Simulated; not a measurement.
Formation energy of EuS in the antiNiAs structure

Method: PBEsol, scalar-relativistic; collinear spin; PAW, 420 eV, 10×10×6 k-mesh, Gaussian smearing of 0.05 eV. The datasets are the program's generated set soft_2.

This is a trial structure: such lanthanide and actinide compounds mostly take the rock-salt structure.

It takes space group P6_3/mmc (No. 194, hexagonal). Conventional cell: a = 3.954 Å, b = 3.954 Å, c = 6.982 Å, α = 90.00°, β = 90.00°, γ = 120.00°. Eu (site symmetry -6m2) is surrounded by 6 S at 2.87 Å. S (site symmetry -3m) is surrounded by 6 Eu at 2.87 Å. (Shells end 15 % past the nearest neighbour.)

The elements were computed in their standard states with the same datasets, cutoff and functional. The compound's run is ferromagnetic, with site spin moments Eu 6.68; S -0.06 μB. Absolute energies hang on the potentials; compare differences alone.

Energy of the relaxed cell (4 atoms, smearing extrapolated to zero): -19107.273 eV. Elements, in eV/atom: Eu -8664.407, S -884.892.

What is the formation energy?

[-19107.273 − (2 × -8664.407 + 2 × -884.892)] / 4 = -2.17 eV/atom, or -209 kJ per mole of atoms.

The value is for 0 K, without zero-point energy. Uncorrected semilocal values for oxides, chalcogenides and halides often miss by tenths of an eV an atom. A negative value shows stability against the elements alone, not against other compounds or structures.

Formal charges Eu²⁺, S²⁻ leave Eu²⁺ with an open 4f⁷ shell. Exchange should fill one spin channel of a half-filled shell and leave an insulator, so a metal points to the functional or the structure. The run still finds no gap: within 0.1 eV of the Fermi level the projected states are 86 % Eu 4f.

Without a U or exact exchange the f states pile up at the Fermi level, so the metal found here may be the functional's error. Spin–orbit coupling, which matters for such heavy elements, is left out. Site moments are of spin, integrated over atomic spheres. Only parallel moments were tried, so the real magnetic order may be another.

Timing: the run behind this (4 atoms in its input, 3 SCF iterations) took 46 s of wall time on 4 threads (processor not recorded). The program was a development build.
